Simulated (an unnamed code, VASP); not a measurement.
# B31P33 (P_B) in two plane-wave programs, part 2 of 2

One calculation is typed for both programs; each brings its own data sets. How far apart do they land? The cell is taken from a series of runs on this material, whose earlier steps may have relaxed, scaled, displaced or heated it; both programs get it as it stands.

VASP 6.6.1 and the unnamed code.

So far: Set-up; the unnamed code: single point, LDA.

## Step 3: VASP: single point, LDA

Level of this step: LDA; plane waves and PAW (B, P) (VASP).

The same cell, functional (in two slightly different forms), mesh and smearing now go to VASP, with its own data sets.

Lines of VASP's logs that name or quote its potential files are left out.

INCAR reads:

```
SYSTEM = B31P33
PREC = Accurate
ENCUT = 420
EDIFF = 1E-06
NELM = 120
ISMEAR = -1
SIGMA = 0.01
LREAL = Auto
ALGO = Normal
GGA = PW92
NBANDS = 173
LORBIT = 11
LWAVE = .FALSE.
LCHARG = .FALSE.
ISIF = 2
LASPH = .TRUE.
GGA_COMPAT = .FALSE.
EFERMI = MIDGAP
```

POSCAR reads:

```
B31P33
1.0
    8.9815861375      0.0000000000      0.0000000000
    0.0000000000      0.0000000000     -8.9815861375
    0.0000000000      8.9815861375      0.0000000000
B P
31 33
Direct
    0.9998939225      0.0000319441      0.9996864417
    0.9998151949      0.2501230477      0.2497814552
    0.2499883159      0.9999534999      0.2497801997
    0.2499903658      0.2501202848      0.9996087381
    0.9998967491      0.0000269790      0.4996796920
    0.9999711176      0.2501236745      0.7495847257
    0.2499842453      0.0000987675      0.7495889015
    0.2471310505      0.2472639783      0.5007360170
    0.9999002311      0.5000246566      0.9996840426
    0.9999795400      0.7499334643      0.2497726326
    0.2471307785      0.5010931032      0.2469141544
    0.2499941696      0.7499425048      0.9997550038
    0.9998965122      0.5000337066      0.4996767579
    0.9998176652      0.7499313697      0.7495953039
    0.2471241184      0.4989682777      0.7524521514
    0.2471337369      0.7527918660      0.4986137471
    0.4999035443      0.0000322567      0.9996823247
    0.5009582521      0.2472632813      0.2469097806
    0.7498001612      0.0001133014      0.2497768590
    0.7498055277      0.2501327233      0.9997579936
    0.4998980355      0.0000296539      0.4996780615
    0.4988373573      0.2472536586      0.7524544624
    0.7498011551      0.9999580164      0.7495912049
    0.7526640735      0.2472658892      0.4986233851
    0.4998989745      0.5000332139      0.9996812451
    0.4988334532      0.7527980056      0.2469180986
    0.7526603185      0.4989764178      0.2469176570
    0.7498053833      0.7499342907      0.9996070511
    0.5009615348      0.7527945865      0.7524428784
    0.7526585149      0.5010905990      0.7524463380
    0.7526756147      0.7528090994      0.5007418154
    0.1241204731      0.1242569591      0.3742445181
    0.1241241768      0.3745809348      0.1239136164
    0.3744559746      0.1242547066      0.1239113158
    0.3581845222      0.3583095833      0.3579573361
    0.1252838208      0.1254181274      0.8742974284
    0.1249843524      0.3746188220      0.6250902802
    0.3744750975      0.1251134851      0.6250949746
    0.3744795907      0.3746162735      0.8745924510
    0.1249907593      0.6254422541      0.3742677594
    0.1252876772      0.8746426543      0.1250667913
    0.3744839350      0.6254493157      0.1247707962
    0.3744860471      0.8749418180      0.3742641758
    0.1241182570      0.6254697455      0.8754662424
    0.1241164104      0.8757971698      0.6251239834
    0.3581890078      0.6417301353      0.6414014175
    0.3744655322      0.8758071720      0.8754558563
    0.6253072707      0.1251268589      0.3742708935
    0.6253128599      0.3746215603      0.1247723981
    0.8745033868      0.1254245015      0.1250693761
    0.8748011661      0.3746241480      0.3742664368
    0.6253403099      0.1242635446      0.8754596513
    0.6416034598      0.3583082248      0.6414008262
    0.8756661372      0.1242568534      0.6251220552
    0.8756698312      0.3745906557      0.8754524550
    0.6416369964      0.6417709002      0.3579498998
    0.6253418621      0.8758009385      0.1239130055
    0.8756715078      0.6254668371      0.1239100795
    0.8756743764      0.8758055021      0.3742302025
    0.4999021124      0.5000366619      0.4996698615
    0.6253097437      0.6254467091      0.8745900605
    0.6253144588      0.8749435169      0.6250943274
    0.8748079786      0.6254454769      0.6250932537
    0.8745088386      0.8746443580      0.8742964475
```

KPOINTS reads:

```
Automatic mesh
0
Gamma
1 1 1
0 0 0
```

Potentials, in the order of the species: B and P (LDA family, release 64).

Run with:

```
$ export OMP_NUM_THREADS=3
$ mpirun -np 1 vasp_gam
```

Numbers of over 12 decimals in the logs are rounded to 6 here.

What it wrote:

```text
[banner, memory and clock lines left out]
running    1 mpi-ranks, on    1 nodes
[...]
Offloading initialized ...    1 GPUs detected
[...]
|                                                                             |
|               ----> ADVICE to this user running VASP <----                  |
|                                                                             |
|     You enforced a specific xc type in the INCAR file but a different       |
|     [... a line on the potential file left out ...]
|     I HOPE YOU KNOW WHAT YOU ARE DOING!                                     |
|                                                                             |

 LDA part: xc-table for (Slater(with rela. corr.)+PW92), standard interpolation
 POSCAR, INCAR and KPOINTS ok, starting setup
[...]
entering main loop
       N       E                     dE             d eps       ncg     rms          rms(c)
DAV:   1     0.151680787905E+04    0.15168E+04   -0.11535E+05   346   0.120E+03
DAV:   2    -0.283475674582E+03   -0.18003E+04   -0.16710E+04   476   0.256E+02
DAV:   3    -0.476191435815E+03   -0.19272E+03   -0.18875E+03   428   0.778E+01
DAV:   4    -0.481019102148E+03   -0.48277E+01   -0.47996E+01   420   0.142E+01
[...]
DAV:  12    -0.449724741212E+03   -0.10692E-04   -0.82184E-05   420   0.181E-02    0.335E-02
DAV:  13    -0.449724743901E+03   -0.26886E-05   -0.84140E-06   420   0.645E-03    0.112E-02
DAV:  14    -0.449724742959E+03    0.94200E-06   -0.63276E-06   388   0.441E-03
   1 F= -.44972474E+03 E0= -.44972474E+03  d E =-.155539E-13
```

Parts of OUTCAR (step 3):

```text
  Total       15.4854464     15.4914033     15.4863505     -0.0008669      0.0048899      0.0000785
  in kB       34.2432671     34.2564397     34.2452665     -0.0019170      0.0108132      0.0001736
  external PRESSURE =      34.2483244 kB  Pullay stress =       0.0000000 kB

 POSITION                                       TOTAL-FORCE (eV/Angst)
 -----------------------------------------------------------------------------------
      8.98063      8.97877     -0.00029         0.000037     -0.000670     -0.000258
      8.97993      2.24343     -2.24650         0.000228     -0.001081      0.000093
      2.24529      2.24342     -8.98117        -0.000382     -0.001332     -0.000544
      2.24531      8.97807     -2.24648        -0.000202     -0.000023      0.000097
      8.98066      4.48792     -0.00024        -0.000416      0.000015     -0.000398
      8.98133      6.73246     -2.24651        -0.000232      0.000122      0.000363
      2.24526      6.73250     -0.00089        -0.000099      0.000080     -0.000160
      2.21963      4.49740     -2.22082        -0.001046      0.000227      0.000857
      8.98069      8.97875     -4.49101        -0.000709      0.000070      0.000136
      8.98140      2.24335     -6.73559        -0.000782     -0.000941     -0.000466
      2.21963      2.21768     -4.50061        -0.001163     -0.001518      0.000837
      2.24534      8.97939     -6.73567        -0.000284     -0.000329     -0.000029
      8.98066      4.48789     -4.49110        -0.000128      0.000091      0.000038
      8.97995      6.73255     -6.73557         0.000135     -0.000475     -0.000656
[...]
-----------------------------------------------------------------------------------
    total drift:                                0.000761      0.004161      0.001274

  FREE ENERGIE OF THE ION-ELECTRON SYSTEM (eV)
  ---------------------------------------------------
  free  energy   TOTEN  =      -449.7247429589 eV

  energy  without entropy=     -449.7247429589  energy(sigma->0) =     -449.72474296

[... 2 further parts left out ...]
```

The run ends at a pressure of 3.42 GPa, with forces up to 0.018 eV/Å.

## Step 4: Differences

Known differences besides the potentials themselves: the two LDA forms differ slightly; VASP's log shows a relativistic correction to its local exchange, the unnamed code's none. Total energies have different zeros and are not compared.

The two programs side by side:

```tsv
quantity	unnamed code	VASP	difference
gap on the k mesh (eV)	0.651	0.656	-0.005
```

The largest component of a force difference here is 11 meV/Å. A gap on the mesh is an upper bound, since the band edges may lie between its points.

## Step 5: Outcome

```json
{"difference in gap on the k mesh (single point, LDA)": "-0.0050 eV"}
```

What this shows: The difference in gap on the k mesh is -0.0050 eV (single point, LDA), within the 0.08 eV picked in this series as the mark of a large difference. How closely two codes agree says nothing of how well the functional describes the real material.

[Lines on the potential files, build, host, timing and source positions are cut from VASP's logs without a mark.]

[Logs are printed without paths, hosts, clocks, repeated set-up lines and the standing remarks that a program may print on its own settings, such as how far it seeks lower states.]

[Hosts, paths, dates, database ids (printed as entryN), source tags and the programs' standing remarks are cut or masked in the printed files.]

[VASP runs that did not converge can be left out without a line of their own.]
